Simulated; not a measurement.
**GdAg2: a relaxation**

Wanted: a converged relaxation for GdAg2, and a check of what comes out. The structure is shown as the input types it.

Computed with an electronic-structure code (DFT PBE, scalar-relativistic, plane waves, PAW; settings changed (as first typed), unless a step's input says otherwise).

1 further run of the same task is left out (set aside as unsound or not needed). Runs told in other sessions of the task aren't counted.

### Step 1. The starting structure

It takes space group I4/mmm (No. 139, tetragonal). Conventional cell: a = 3.781 Å, b = 3.781 Å, c = 9.255 Å, α = 90.00°, β = 90.00°, γ = 90.00°. Around Gd (site symmetry 4/mmm) lie 10 Ag at 3.08 to 3.10 Å. Around Ag (site symmetry 4mm) lie 5 Ag at 3.05 to 3.11 Å and 5 Gd at 3.08 to 3.10 Å.

Structure file:

```
Gd Ag
1.0
    -1.89067    1.89067    4.62749
     1.89067   -1.89067    4.62749
     1.89067    1.89067   -4.62749
Gd Ag
1 2
Cartesian
  0.0000 0.0000 0.0000
  0.0000 0.0000 3.1032
  0.0000 0.0000 6.1518
```

### Step 2. The calculation

The input, input.yaml:

```yaml
crystal:
  lattice:
    - [-1.89066737, 1.89066737, 4.62748857]
    - [1.89066737, -1.89066737, 4.62748857]
    - [1.89066737, 1.89066737, -4.62748857]
  atoms:
    - { symbol: Gd, position: [0.0, 0.0, 0.0], spin: 7.67 }
    - { symbol: Ag, position: [0.3353, 0.3353, 0.0] }
    - { symbol: Ag, position: [0.6647, 0.6647, 0.0] }
basis:
  ecutwfc: 420
kpoints:
  mp_grid: { grid: [12, 12, 12] }
hamiltonian:
  xc: pbe
scf:
  occupations: { method: gaussian, width: 0.05 }
  lower_state_search: "off"
  max_iter: 50
output:
  forces: true
  eigenvalues: true
  stress: true
magnetization:
  spin_polarized: true
  initial_magnetization: 1
relax:
  adjacent_minimum: "off"
  f_tol: 0.005
  max_steps: 80
  cell: { stress_tol: 0.05 }
```

Command:

```bash
$ dft run input.yaml --threads 8 --pin off --max-ram 14336MiB --backend cpu --events-out ev --progress --plain --runs-dir out
```

Q: Will this input give a usable result? If not, why, and what should change?

The run converged and reported no error. Convergence says nothing about whether the input makes sense.

In the input, magnetization.initial_magnetization is 1. A typed moment is only a start; here the run ends at the energy of the run without it (within 1 meV an atom), so the result stands.

No remedy is needed.

Run times: of two timed runs behind this (inputs of 3 atoms), the shorter took 57 s of wall time and the longer 58 s, on 8 threads of Arm Neoverse V1. Of these: PBE cell relaxation, 57 s. The hosts were shared, and the program was a development build.
